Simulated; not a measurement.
Crystal: SnS.

```xyz
2
Lattice="1.8543 -2.6503 0.0000 1.8543 2.6503 0.0000 0.0000 0.0000 5.1942" Properties=species:S:1:pos:R:3 pbc="T T T"
Sn    0.0000    0.0000    0.0000
S     1.8543    0.0000    2.5971
```

The cell was built by a generator and needn't be a form met in nature.

* Program: an electronic-structure code
* Task: relaxation of cell and atoms
* Functional: HSE03
* Potentials or basis: built-in PAW
* Cutoff: 420 eV (not typed: the program's choice for these potentials)
* k mesh: 5 × 5 × 3
* Occupations: fermi-dirac, width 0.05 eV
* Spin: no spin polarisation

At the start: volume 25.53 Å³/atom.

**Question.** How do energy, volume and symmetry change on relaxing?

**Answer.** It ends after 14 steps and the volume is 22.71 Å³/atom (-11.0 %); space group Cmmm (No. 65, to 0.05 Å).

Step by step:
```tsv
step	energy change (eV)	largest force (eV/Å)	volume (Å³)
1	0.0000	0.0000	51.05
2	-0.2176	0.0000	46.96
3	-0.3952	0.0000	44.72
4	-0.5788	0.0000	43.59
5	-0.8349	0.0000	43.30
6	-1.0796	0.0000	42.71
7	-1.1438	0.0000	43.26
8	-1.1688	0.0000	44.60
9	-1.1705	0.0000	45.11
10	-1.1708	0.0000	45.27
11	-1.1708	0.0000	45.37
12	-1.1719	0.0000	45.37
13	-1.1719	0.0000	45.43
14	-1.1719	0.0000	45.43
```

Final structure:
```
CELL_PARAMETERS angstrom
2.00611 -2.97714 0.00000
2.00611 2.97714 0.00000
0.00000 0.00000 3.80314
ATOMIC_POSITIONS crystal
Sn 0.00000 0.00000 0.00000
S 0.50000 0.50000 0.50000
```

Caveat: the k mesh is coarse (spacing up to 0.41 Å⁻¹), so the values aren't converged, least of all with exact exchange; the plane-wave basis is chosen anew once the cell has moved, so the energies of steps on either side of that aren't comparable; the PAW data sets come from PBE, with cores solved anew for the run's functional, which leaves a small shift of forces and pressure.

Time and hardware: the HSE03 cell relaxation behind this (2 atoms in its input) took 2.2 min of wall time on one NVIDIA H100 GPU, with 2 threads of AMD EPYC 7R13 (Zen 3). The host was shared, and the program was a development build.
